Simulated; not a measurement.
## The perfect zigzag graphene nanoribbon (N = 4, H edges)

Aim: is the zigzag graphene nanoribbon (N = 4, H edges) a metal or a semiconductor?

Program: an electronic-structure code. Level of theory: DFT PBE, plane waves, PAW; relaxation of a wire's period, in the first sound run; inputs show where later runs differ. Results are calculated unless marked as measured.

## Step 1: Set-up

The cell holds 10 atoms: 2 H and 8 C. Cell: a = 16.240 Å, b = 7.000 Å, c = 2.460 Å, α = 90.0°, β = 90.0°, γ = 90.0°. Vacuum lies along a and b. The structure's axis is c.

## Step 2: Relaxing the period

Band widths follow the bond lengths, so the wire is relaxed first. The atoms and the third cell vector are free; the box across stays fixed as vacuum. Moments are seeded so that a magnetic state can form if it lies lower. A Fermi-Dirac smearing is set since the result may be a metal. The pressure printed is a third of the stress's trace over the whole box, vacuum included; only the stress along the axis is relaxed.

input.yaml reads:

```yaml
crystal:
  lattice:
    - [16.24, 0.0, 0.0]
    - [0.0, 7.0, 0.0]
    - [0.0, 0.0, 2.4595121467]
  atoms:
    - { symbol: H, position: [0.215517241, 0.5, 0.0] }
    - { symbol: C, position: [0.281403941, 0.5, 0.0], spin: 0.5 }
    - { symbol: C, position: [0.456280788, 0.5, 0.0] }
    - { symbol: C, position: [0.543719212, 0.5, 0.0] }
    - { symbol: C, position: [0.718596059, 0.5, 0.0], spin: -0.5 }
    - { symbol: H, position: [0.784482759, 0.5, 0.0] }
    - { symbol: C, position: [0.325123153, 0.5, 0.5] }
    - { symbol: C, position: [0.412561576, 0.5, 0.5] }
    - { symbol: C, position: [0.587438424, 0.5, 0.5] }
    - { symbol: C, position: [0.674876847, 0.5, 0.5] }
magnetization:
  spin_polarized: true
kpoints:
  mp_grid: { grid: [1, 1, 33] }
scf:
  occupations: { method: fermi_dirac, width: 0.05 }
hamiltonian:
  xc: pbe
relax:
  cell: { fix: [a, b, alpha, beta, gamma] }
  max_steps: 60
```

Launch:

```
$ dft run input.yaml --threads 8 --pin off --max-ram 16384MiB --backend cpu --events-out ev --progress --plain --runs-dir out
```

Numbers of over 12 decimals in the logs are rounded to 6 here.

Output:

```text
Engine: dft, aarch64-unknown-linux-gnu
Pseudopotentials: kind: paw
Pseudopotential: H, paw, valence charge 1, recommended cutoff 420 eV (normal), H.paw
Pseudopotential: C, paw, valence charge 4, recommended cutoff 420 eV (normal), C.paw
Functional definition: PBE
  parameter kappa = 0.804
  parameter beta = 0.066725
  exchange = pbe_x(kappa = kappa, mu = beta*pi^2/3)
  correlation = pbe_c(beta = beta)
Crystal: 10 atoms, lattice volume = 279.597 Å³
Basis set: ecut = 420 eV, 5437 PW (Γ), exchange–correlation on 240×96×36 points (8 copies of the dense FFT grid, shifted against one another)
Bands: 28, of which v1, the nominal top of the filled ones, is band 17 counted from 1 (16 counted from 0)
Symmetry: 4 space group operations
Space group: Pmm2 (ITA 25), of the structure as read, at distance tolerance 6.5e-5 Å
Magnetic group: BNS 47.251 (UNI 349), of the structure as read, at distance tolerance 6.5e-5 Å
k-points: 17 of 33
Non-local potential: H, projectors of the file, l = 0: 2, l = 1: 1
Non-local potential: C, projectors of the file, l = 0: 2, l = 1: 2, l = 2: 1
PAW form: soft (Blöchl's): semilocal exchange-correlation on the pseudo side does not see the compensation charge
PAW one-centre angular grid: H, 110 points (default); XC on 64 Gauss nodes
PAW one-centre angular grid: C, 110 points (default); XC on 64 Gauss nodes
Initial density: superposition of atomic densities (neutral atoms: chi_scale 0, normalization atom)
Starting moments: Σ|m| = 1 μB on 2 of 10 sites
Starting magnetic order: antiferromagnet; an inversion exchanges its spin sublattices: spin-degenerate at every k-point
Initial wavefunctions: pseudopotential atomic-orbital guess
Functional: x = pbe(κ = 0.804, μ = 0.219515), c = pbe(β = 0.066725)
SCF iter   1: F=—  HF=-2044.557915 eV  |F-HF|=—  |Δ(HF+E_count)|=         —  Δρ=3.65e-2 (↑3.65e-2 ↓3.65e-2)  dr2=1.46e1  dr2_m=6.78e-2  M=0.000 μB ∫|m|=0.637 μB  β_m=0.30  ethr=3.10e-3  ⟨swp⟩=6.9  Hψ=5099  notcnv=0  defer=50
preconditioner: auto → Resta (q_TF=auto, 1.920 Å⁻¹)  ε∞=1.6  [insulator: Δε(μ)=0.464 eV  Ē_g=16.407 eV  σ=0.050 eV  W_gap=0.98  n_scr=32 (ndim 8)  ℏωp=12.9 eV  f_vac=0.586  D(μ)=0.10/eV (n_scr^D=0)  ε∞_Penn≈1.6  vacuum switching on, ρ_ref=2.0e-2 e/Å³]
spin=Collinear: Resta preconditioning applied to the charge; magnetization (m = ρ↑ − ρ↓) channel mixes plain (no charge-response kernel on spin).
SCF iter   2: F=—  HF=-2040.863141 eV  |F-HF|=—  |Δ(HF+E_count)|=    3.69e0  Δρ=2.33e-2 (↑2.33e-2 ↓2.33e-2)  dr2=5.48e0  dr2_m=3.62e-2  M=-0.000 μB ∫|m|=0.649 μB  β_m=0.30  ethr=3.10e-3  ⟨swp⟩=3.0  Hψ=2149  notcnv=0  defer=154
SCF iter   3: F=—  HF=-2038.827068 eV  |F-HF|=—  |Δ(HF+E_count)|=    2.04e0  Δρ=6.03e-3 (↑6.03e-3 ↓6.02e-3)  dr2=1.78e-1  dr2_m=2.01e-2  M=0.000 μB ∫|m|=0.651 μB  β_m=0.30  ethr=3.10e-3  ⟨swp⟩=4.1  Hψ=2440  notcnv=0  defer=164
SCF iter   4: F=—  HF=-2038.798172 eV  |F-HF|=—  |Δ(HF+E_count)|=   2.89e-2  Δρ=2.56e-3 (↑2.56e-3 ↓2.56e-3)  dr2=1.86e-2  dr2_m=1.08e-2  M=-0.000 μB ∫|m|=0.668 μB  β_m=0.30  ethr=5.25e-4  ⟨swp⟩=3.2  Hψ=1686  notcnv=0  defer=177
SCF iter   5: F=—  HF=-2038.802671 eV  |F-HF|=—  |Δ(HF+E_count)|=   4.50e-3  Δρ=1.71e-3 (↑1.71e-3 ↓1.71e-3)  dr2=2.90e-3  dr2_m=6.05e-3  M=0.000 μB ∫|m|=0.680 μB  β_m=0.30  ethr=5.48e-5  ⟨swp⟩=2.7  Hψ=1522  notcnv=0  defer=173
SCF iter   6: F=—  HF=-2038.806307 eV  |F-HF|=—  |Δ(HF+E_count)|=   3.64e-3  Δρ=1.22e-3 (↑1.22e-3 ↓1.22e-3)  dr2=8.15e-4  dr2_m=3.45e-3  M=-0.000 μB ∫|m|=0.693 μB  β_m=0.30  ethr=8.53e-6  ⟨swp⟩=2.7  Hψ=1417  notcnv=0  defer=173
Mixer restart at iter 6: flushing history
spin-set hold released at iteration 6 (site moments contracting): the magnetisation degrees of freedom join the quasi-Newton model from the next iteration; the mixer history was flushed
SCF iter   7: F=—  HF=-2038.808258 eV  |F-HF|=—  |Δ(HF+E_count)|=   1.95e-3  Δρ=9.24e-4 (↑9.22e-4 ↓9.24e-4)  dr2=3.67e-4  dr2_m=2.01e-3  M=0.000 μB ∫|m|=0.704 μB  β_m=0.65  ethr=2.40e-6  ⟨swp⟩=3.0  Hψ=1473  notcnv=0  defer=173
SCF iter   8: F=—  HF=-2038.811432 eV  |F-HF|=—  |Δ(HF+E_count)|=   3.17e-3  Δρ=2.78e-4 (↑2.78e-4 ↓1.57e-4)  dr2=4.61e-4  dr2_m=1.10e-4  M=-0.000 μB ∫|m|=0.750 μB  β_m=0.64  ethr=1.08e-6  ⟨swp⟩=3.8  Hψ=1871  notcnv=0  defer=173
SCF iter   9: F=—  HF=-2038.811503 eV  |F-HF|=—  |Δ(HF+E_count)|=   7.01e-5  Δρ=2.20e-4 (↑1.23e-4 ↓2.20e-4)  dr2=2.51e-4  dr2_m=6.92e-5  M=0.000 μB ∫|m|=0.757 μB  β_m=0.65  ethr=1.08e-6  ⟨swp⟩=2.2  Hψ=1205  notcnv=0  defer=173
SCF iter  10: F=—  HF=-2038.811573 eV  |F-HF|=—  |Δ(HF+E_count)|=   7.09e-5  Δρ=1.14e-4 (↑9.15e-5 ↓1.14e-4)  dr2=3.36e-5  dr2_m=2.54e-5  M=0.000 μB ∫|m|=0.769 μB  β_m=0.74  ethr=7.39e-7  ⟨swp⟩=2.8  Hψ=1401  notcnv=0  defer=173
SCF iter  11: F=—  HF=-2038.811644 eV  |F-HF|=—  |Δ(HF+E_count)|=   7.05e-5  Δρ=4.82e-5 (↑3.62e-5 ↓4.82e-5)  dr2=2.09e-5  dr2_m=2.95e-6  M=0.000 μB ∫|m|=0.781 μB  β_m=0.61  ethr=9.89e-8  ⟨swp⟩=2.0  Hψ=1502  notcnv=0  defer=173
SCF iter  12: F=—  HF=-2038.811645 eV  |F-HF|=—  |Δ(HF+E_count)|=   1.39e-6  Δρ=1.46e-5 (↑1.28e-5 ↓1.46e-5)  dr2=5.41e-7  dr2_m=4.31e-7  M=0.000 μB ∫|m|=0.785 μB  β_m=0.62  ethr=6.16e-8  ⟨swp⟩=2.1  Hψ=1323  notcnv=0  defer=173
SCF iter  13: F=—  HF=-2038.811646 eV  |F-HF|=—  |Δ(HF+E_count)|=   5.10e-7  Δρ=5.48e-6 (↑5.48e-6 ↓5.15e-6)  dr2=2.50e-8  dr2_m=6.88e-8  M=0.000 μB ∫|m|=0.786 μB  β_m=0.81  ethr=2.94e-10  ⟨swp⟩=3.0  Hψ=3414  notcnv=0
SCF iter  14: F=—  HF=-2038.811646 eV  |F-HF|=—  |Δ(HF+E_count)|=   1.01e-7  Δρ=1.96e-6 (↑1.59e-6 ↓1.96e-6)  dr2=3.28e-8  dr2_m=2.36e-9  M=-0.000 μB ∫|m|=0.786 μB  β_m=0.65  ethr=7.35e-11  ⟨swp⟩=4.0  Hψ=2708  notcnv=0
SCF iter  15: F=-2038.811646 eV  HF=-2038.811646 eV  |F-HF|=6.28e-11  |Δ(HF+E_count)|=   6.03e-9  Δρ=3.00e-7 (↑2.78e-7 ↓3.00e-7)  dr2=2.28e-10  dr2_m=1.67e-10  M=-0.000 μB ∫|m|=0.787 μB  ethr=7.35e-11  ⟨swp⟩=3.9  Hψ=2499  notcnv=0
SCF 1 converged in 15 iterations: F = -2038.811646 eV  dr2 = 2.28e-10
  greatest PAW one-centre occupation: 0.678 electrons in one spin orbital (limit 2), on the C atom at site 4 (counted from 0), in its partial waves of l = 0
relax step   1: F+E_penalty+E_count = -2038.81164598 eV  Δ(F+E_penalty+E_count) = +0.000e0 eV  max|allowed force component| = 1.637e0 eV/Å  Δτ_max = 0.0000 Å  P = +0.541 GPa  Ω = 279.597 Å³  fix = [a, b, alpha, beta, gamma]  reactions: a +1.696, b +0.095 GPa  (15 SCF iters, dr2 threshold 1.00e-7 eV, accepted)
Crystal: 10 atoms, lattice volume = 279.982 Å³
Basis set: ecut = 420 eV, 5449 PW (Γ), exchange–correlation on 240×96×36 points (8 copies of the dense FFT grid, shifted against one another)
[...]
SCF iter   9: F=-2038.873743 eV  HF=-2038.873743 eV  |F-HF|=1.51e-9  |Δ(HF+E_count)|=   2.46e-8  Δρ=9.16e-7 (↑9.16e-7 ↓7.70e-7)  dr2=6.68e-10  dr2_m=1.60e-9  M=0.000 μB ∫|m|=0.750 μB  ethr=2.11e-10  ⟨swp⟩=1.5  Hψ=2702  notcnv=0
SCF 3 converged in 9 iterations: F = -2038.873743 eV  dr2 = 6.68e-10
relax step   3: F+E_penalty+E_count = -2038.87374326 eV  Δ(F+E_penalty+E_count) = -1.311e-2 eV  max|allowed force component| = 3.853e-2 eV/Å  Δτ_max = 0.0134 Å  P = +0.114 GPa  Ω = 279.808 Å³  energy of the carried Pulay correction = -2.008e-4 eV  fix = [a, b, alpha, beta, gamma]  reactions: a +0.074, b +0.093 GPa  (9 SCF iters, dr2 threshold 1.00e-6 eV, accepted)
[...]
relax step   4: F+E_penalty+E_count = -2038.87364099 eV  Δ(F+E_penalty+E_count) = +1.023e-4 eV  max|allowed force component| = 6.555e-3 eV/Å  Δτ_max = 0.0011 Å  P = +0.002 GPa  Ω = 280.054 Å³  energy of the carried Pulay correction = -4.341e-4 eV  fix = [a, b, alpha, beta, gamma]  reactions: a -0.017, b +0.092 GPa  (8 SCF iters, dr2 threshold 9.28e-8 eV, accepted)
[...]
relax step   5: F+E_penalty+E_count = -2038.87371435 eV  Δ(F+E_penalty+E_count) = -7.336e-5 eV  max|allowed force component| = 2.613e-3 eV/Å  Δτ_max = 0.0005 Å  P = +0.037 GPa  Ω = 279.992 Å³  energy of the carried Pulay correction = -3.752e-4 eV  fix = [a, b, alpha, beta, gamma]  reactions: a +0.019, b +0.092 GPa  (6 SCF iters, dr2 threshold 1.13e-8 eV, accepted)
Initial wavefunctions: pseudopotential atomic-orbital guess (no wavefunctions were taken with the density)
iter 1 solved again at ethr=3.48e-7 eV; its pass at ethr=3.10e-3 eV (dr2=1.18e-4 eV) is discarded
SCF iter   1: F=—  HF=-2038.873956 eV  |F-HF|=—  |Δ(HF+E_count)|=         —  Δρ=7.41e-6 (↑7.41e-6 ↓7.40e-6)  dr2=2.68e-8  dr2_m=1.34e-10  M=0.000 μB ∫|m|=0.752 μB  β_m=0.30  ethr=3.48e-7  ⟨swp⟩=3.4  Hψ=8185  notcnv=0
eigensolver tolerance schedule: the retry pair's looser diagonalisation over-reported the residual by 4415.93 of it (diagonalisation noise at 0.98 of the residual, at the tolerance the schedule requests for it); recorded, not acted on — ethr = c·dr2/N_el stays at c = 1.0e-1
preconditioner: auto → Resta (q_TF=auto, 1.920 Å⁻¹)  ε∞=1.8  [insulator: Δε(μ)=0.560 eV  Ē_g=14.100 eV  σ=0.050 eV  W_gap=0.99  n_scr=32 (ndim 8)  ℏωp=12.9 eV  f_vac=0.639  D(μ)=0.04/eV (n_scr^D=0)  ε∞_Penn≈1.8  vacuum switching on, ρ_ref=1.4e-2 e/Å³]
spin=Collinear: Resta preconditioning applied to the charge; magnetization (m = ρ↑ − ρ↓) channel mixes plain (no charge-response kernel on spin).
SCF iter   2: F=—  HF=-2038.874026 eV  |F-HF|=—  |Δ(HF+E_count)|=   7.03e-5  Δρ=5.18e-6 (↑5.18e-6 ↓5.18e-6)  dr2=1.11e-8  dr2_m=8.17e-11  M=-0.000 μB ∫|m|=0.752 μB  β_m=0.51  ethr=7.87e-11  ⟨swp⟩=3.2  Hψ=1845  notcnv=0
SCF iter   3: F=—  HF=-2038.874081 eV  |F-HF|=—  |Δ(HF+E_count)|=   5.49e-5  Δρ=1.54e-6 (↑1.54e-6 ↓1.52e-6)  dr2=5.94e-9  dr2_m=2.18e-11  M=0.000 μB ∫|m|=0.752 μB  β_m=0.47  ethr=3.25e-11  ⟨swp⟩=2.9  Hψ=1747  notcnv=0
SCF iter   4: F=—  HF=-2038.874091 eV  |F-HF|=—  |Δ(HF+E_count)|=   1.03e-5  Δρ=3.94e-7 (↑3.77e-7 ↓3.94e-7)  dr2=8.26e-10  dr2_m=1.03e-11  M=-0.000 μB ∫|m|=0.752 μB  β_m=0.43  ethr=1.75e-11  ⟨swp⟩=2.9  Hψ=1667  notcnv=0
SCF iter   5: F=—  HF=-2038.874092 eV  |F-HF|=—  |Δ(HF+E_count)|=   5.30e-7  Δρ=1.50e-7 (↑1.50e-7 ↓1.36e-7)  dr2=1.06e-10  dr2_m=6.66e-12  M=0.000 μB ∫|m|=0.752 μB  β_m=0.52  ethr=2.43e-12  ⟨swp⟩=2.5  Hψ=1352  notcnv=0
SCF iter   6: F=-2038.874092 eV  HF=-2038.874092 eV  |F-HF|=2.32e-9  |Δ(HF+E_count)|=   4.65e-8  Δρ=6.45e-8 (↑5.95e-8 ↓6.45e-8)  dr2=3.30e-11  dr2_m=3.48e-12  M=-0.000 μB ∫|m|=0.752 μB  ethr=1.00e-12  ⟨swp⟩=4.6  Hψ=2756  notcnv=0
SCF 6 converged in 6 iterations: F = -2038.874092 eV  dr2 = 3.30e-11
relax step   6: F+E_penalty+E_count = -2038.87409197 eV  Δ(F+E_penalty+E_count) = -3.776e-4 eV  max|allowed force component| = 2.748e-3 eV/Å  Δτ_max = 0.0000 Å  P = +0.037 GPa  Ω = 279.992 Å³  fix = [a, b, alpha, beta, gamma]  reactions: a +0.013, b +0.106 GPa  stress off target by 6.84e-3 GPa on what of the cell is left free  SCF on the basis re-selected at this cell (its energy is not comparable with the rows above)  (6 SCF iters)
basis re-selected at this cell: Δ(F+E_penalty+E_count) = -3.776e-4 eV, ΔP = +0.001 GPa vs the last step (what re-selecting the basis moved, of the pressure what is left beyond the Pulay correction that the steps carried, after the strain that the cell walked since its last selection, with what the two solves' SCF thresholds leave and, on support functions, any second-order correction that the steps lacked; it is no m [...]
SCF converged after 6 iterations
Magnetization: -0.0000 μB (17.0000 up, 17.0000 down)
Absolute magnetization: 0.7516 μB (∫|ρ↑−ρ↓|, with the PAW one-centre terms)
Spin contamination: 0.2236 ħ² per cell (⟨S²⟩ above its minimum at these occupations)
Per-site moments (μB) at R_I (Å): [(-0.00199509, 0.450494), (0.051803, 0.450494), (-0.015977, 0.585447), (0.015977, 0.585447), (-0.051803, 0.450494), (0.00199509, 0.450494), (-0.022569, 0.580517), (0.027450, 0.585447), (-0.027450, 0.585447), (0.022569, 0.580517)]
Free energy (F): -2038.874092 eV
Harris-Foulkes:  -2038.874092 eV  (|F-HF|=2.32e-9)
Internal energy: -2038.873350 eV  (E = F + TS)
E sigma→0 (E₀):  -2038.873721 eV
Entropy (-TS):   -0.000742 eV (-0.074 meV/atom)
Fermi energy:    -1.087964 eV
--- Per-component energies (eV) ---
  E_band       = -335.377374
  E_kinetic    = 752.333951
  E_local      = -6739.520365  (includes V_loc(G=0)·N_el)
  E_nonlocal   = 221.937022
  E_hartree    = 2991.325758
  E_xc         = -400.940768
  E_vxc        = -497.063162  (∫ρ·V_xc dr)
  E_paw        = -795.790805  (= ΣΔE_a)
  E_vpaw       = -55.714023  (= ΣTr[D̂ρ^β])
  E_aug_tail   = -0.002685  (compensation charges beyond the density's cutoff)
  E_ewald      = 1931.784541
  E_smearing   = -0.000742  (= −TS)
  E_closure    = -0.000000  (closes the sum)
  Σ components = -2038.874092   (vs F -2038.874092, Δ=0.00e0)
--- Forces (eV/Å), atoms counted from 1 ---
  atom   1  H     -0.00134390     0.00000000     0.00000000
  atom   2  C      0.00024574    -0.00000000     0.00000000
  atom   3  C     -0.00138473     0.00000000     0.00000000
  atom   4  C      0.00139563    -0.00000000     0.00000000
  atom   5  C     -0.00024489     0.00000000     0.00000000
  atom   6  H      0.00134083    -0.00000000     0.00000000
  atom   7  C     -0.00075580     0.00000000     0.00000000
  atom   8  C     -0.00274691     0.00000000     0.00000000
  atom   9  C      0.00274744    -0.00000000     0.00000000
  atom  10  C      0.00074562    -0.00000000     0.00000000
  max |Σ_I F_I| component: 9.69e-7 eV/Å
--- Stress (GPa, compression-positive) ---
        0.012937      -0.000000      -0.000000
       -0.000000       0.106313      -0.000000
       -0.000000      -0.000000      -0.006842
  P = ⅓ Tr σ = 0.0375 GPa (0.375 kbar)
--- Relaxed structure (5 steps of the walk, 5 accepted, 1 SCFs on fresh bases) ---
  F+E_penalty+E_count = -2038.87409197 eV   max|allowed force component| = 2.748e-3 eV/Å   (the final SCF, on the basis selected at the relaxed cell)
  cell:  # Å, volume = 279.9917 Å³
    - [16.24, 0.0, 0.0]
    - [0.0, 7.0, 0.0]
    - [0.0, 0.0, 2.462982]
  atoms:
    - { symbol: H, position: [0.214198, 0.500000, 0.0] }
    - { symbol: C, position: [0.281446, 0.500000, 0.0] }
    - { symbol: C, position: [0.455800, 0.500000, 0.0] }
    - { symbol: C, position: [0.544200, 0.500000, 0.0] }
    - { symbol: C, position: [0.718554, 0.500000, 0.0] }
    - { symbol: H, position: [0.785802, 0.500000, 0.0] }
    - { symbol: C, position: [0.323388, 0.500000, 0.5] }
    - { symbol: C, position: [0.412357, 0.500000, 0.5] }
    - { symbol: C, position: [0.587643, 0.500000, 0.5] }
    - { symbol: C, position: [0.676612, 0.500000, 0.5] }
```

Elapsed: 23 s, on 8 threads of Arm Neoverse V2, shared host; peak memory 0.8 GiB.

Step by step:

```tsv
step	energy less that of the first step (eV)	largest force component (eV/Å)	pressure (GPa)	volume (Å³)
1	0.0000	1.6369	0.54	279.60
2	-0.0490	0.7862	0.17	279.98
3	-0.0621	0.0385	0.11	279.81
4	-0.0620	0.0066	0.00	280.05
5	-0.0621	0.0026	0.04	279.99
6*	-0.0624	0.0027	0.04	279.99
```

Relaxation steps marked * repeat the geometry before them on a plane-wave basis chosen anew for their cell, so energy and pressure can jump there.

The run keeps the 4 symmetry operations that it works with, so distortions that break them were not tested.

```tsv
cell as run	before	after	change
c (Å)	2.460	2.463	+0.1 %
```

The atoms that moved most (Å, along periodic axes as changes of fractional coordinates times the final cell, across vacuum about the mean position):

```tsv
atom	dx	dy	dz	length
C10	0.028	0.000	0.000	0.028
C7	-0.028	0.000	0.000	0.028
H6	0.021	0.000	0.000	0.021
H1	-0.021	0.000	0.000	0.021
C3	-0.008	0.000	0.000	0.008
C4	0.008	0.000	0.000	0.008
```

The relaxed structure:

```cif
data_structure
_symmetry_space_group_name_H-M 'P 1'
_symmetry_Int_Tables_number 1
_cell_length_a 16.2400
_cell_length_b 7.0000
_cell_length_c 2.4630
_cell_angle_alpha 90.000
_cell_angle_beta 90.000
_cell_angle_gamma 90.000
_cell_volume 279.99
loop_
_atom_site_label
_atom_site_type_symbol
_atom_site_fract_x
_atom_site_fract_y
_atom_site_fract_z
_atom_site_occupancy
H1 H 0.21420 0.50000 0.00000 1
C2 C 0.28145 0.50000 0.00000 1
C3 C 0.45580 0.50000 0.00000 1
C4 C 0.54420 0.50000 0.00000 1
C5 C 0.71855 0.50000 0.00000 1
H6 H 0.78580 0.50000 0.00000 1
C7 C 0.32339 0.50000 0.50000 1
C8 C 0.41236 0.50000 0.50000 1
C9 C 0.58764 0.50000 0.50000 1
C10 C 0.67661 0.50000 0.50000 1
```

Numbers from this step:

```yaml
energy_at_zero_smearing: -2038.8737 eV
absolute_moment: 0.7516 μB
cell_length_along_the_wire: 2.463 Å
```

The cell's length comes to 2.463 Å with an absolute moment of 0.75 μB a cell.

(Continued in part 2 of 4.)

[Logs are printed without paths, hosts, clocks, repeated set-up lines and the standing remarks that a program may print on its own settings, such as how far it seeks lower states.]

[Hosts, paths, dates, database ids (printed as entryN), source tags and the programs' standing remarks are cut or masked in the printed files.]
